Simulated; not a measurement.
Here is a calculation.

The input input.yaml:

```yaml
crystal:
  lattice:
    - [3.84237, 0.0, 0.0]
    - [-1.92118, 3.32759, 0.0]
    - [0.0, 0.0, 3.49178]
  atoms:
    - { symbol: Hg, position: [0.0, 0.0, 0.0] }
    - { symbol: S, position: [0.33333, 0.66667, 0.5] }
hamiltonian:
  xc: pbesol
  pseudopotentials: { kind: paw }
  dispersion: d4
kpoints:
  mp_grid: { grid: [8, 8, 8] }
scf:
  occupations: { method: fermi_dirac, width: 0.05 }
output:
  forces: true
  stress: true
  eigenvalues: true
relax:
  f_tol: 0.01
  max_steps: 40
  cell: { stress_tol: 0.05 }
```

Potentials or basis: built-in PAW.

Run with:

```bash
$ dft run input.yaml --threads 2 --pin off --max-ram 5632MiB --backend cpu --events-out ev --progress --plain --runs-dir out
```

Q: What does it give for the relaxed cell?

A: a = 3.707 Å, b = 3.707 Å, c = 3.426 Å, α = 90.00°, β = 90.00°, γ = 120.00°.

Q: Estimate the band gap on the k mesh.

A: None (metal or under the smearing width).

The path:
```
step  energy change (eV)  largest force (eV/Å)  volume (Å³)
   1              0.0000                0.0000        44.65
   2             -0.0291                0.0000        38.45
   3             -0.0722                0.0000        41.24
   4             -0.0735                0.0000        40.82
   5             -0.0735                0.0000        40.78
   6             -0.0728                0.0000        40.78
```

Caveat: the plane-wave basis is chosen anew once the cell has moved, so the energies of steps on either side of that aren't comparable; pairwise dispersion overbinds metals, which lowers pressure and volume; the PAW data sets come from PBE, with cores solved anew for the run's functional, which leaves a small shift of forces and pressure. Spin-orbit coupling is left out, which matters for the levels of Hg.

Time and hardware: the PBEsol+D4 cell relaxation behind this (2 atoms in its input) took 8.8 s on 2 threads of Arm Neoverse V2, with a peak memory of 0.35 GiB. The host was shared with other jobs. The program was a development build.
